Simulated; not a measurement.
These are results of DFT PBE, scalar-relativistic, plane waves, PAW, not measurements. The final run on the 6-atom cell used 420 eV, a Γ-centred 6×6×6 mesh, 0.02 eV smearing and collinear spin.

Formation energies are uncorrected and count from the elements' standard states at the same level.

Q: Give a relaxed trial structure of a cubic wide-gap insulator that holds O and 2 more elements, with a gap near 3.2 eV, a formation energy near −2.90 eV/atom, about 17 Å³ per atom and a net moment near 1.2 μB per atom, in a cell of 6 atoms.

A: GdNbO4, space group P-43m (No. 215). Gd is surrounded by 4 O at 2.19 Å; around Nb lie 4 O at 1.86 Å; O has 1 Nb at 1.86 Å and 1 Gd at 2.19 Å.

```
Gd Nb O
1.0
     4.67505    0.00000    0.00000
     0.00000    4.67505    0.00000
     0.00000    0.00000    4.67505
Gd Nb O
1 1 4
Direct
  0.00000 0.00000 0.00000
  0.50000 0.50000 0.50000
  0.27077 0.27077 0.72923
  0.72923 0.72923 0.72923
  0.27077 0.72923 0.27077
  0.72923 0.27077 0.27077
```

| Property | Result |
| --- | --- |
| Volume per atom | 17.03 Å³ |
| Density | 5.11 g/cm³ |
| Energy over the elements | −2.898 eV/atom |
| Gap on the 6×6×6 mesh of the 6-atom cell | 3.24 eV |
| Net moment per atom | 1.17 μB |
| Moment by site | Gd 6.8 μB |

It was reached by relaxing an invented guess, and it needn't be the stable form of this composition. Other answers may fit too; this one was computed.

Kohn–Sham gaps at this level usually fall short of measured ones. The 4f shell of Gd is treated without a Hubbard U, which places its levels poorly. Another magnetic order may lie lower. A later test with randomly moved atoms came back to the same energy, though modes that don't fit the test's cell weren't probed. Site moments count only spheres around the atoms; the net moment includes the space between them.

Wall time of the runs with 6 atoms in the input, where recorded: PBE single point, 16 s; PBE cell relaxation (2 runs), 23 s to 2.2 min each. They ran on one thread of Intel Xeon Platinum 8488C (Sapphire Rapids). Launch command: `dft run input.yaml --threads 1 --pin off --max-ram 2560MiB --backend cpu --events-out ev --progress --plain --runs-dir out`. The times give a sense of scale, and aren't a controlled comparison. The hosts were shared with other jobs. The program was a development build.
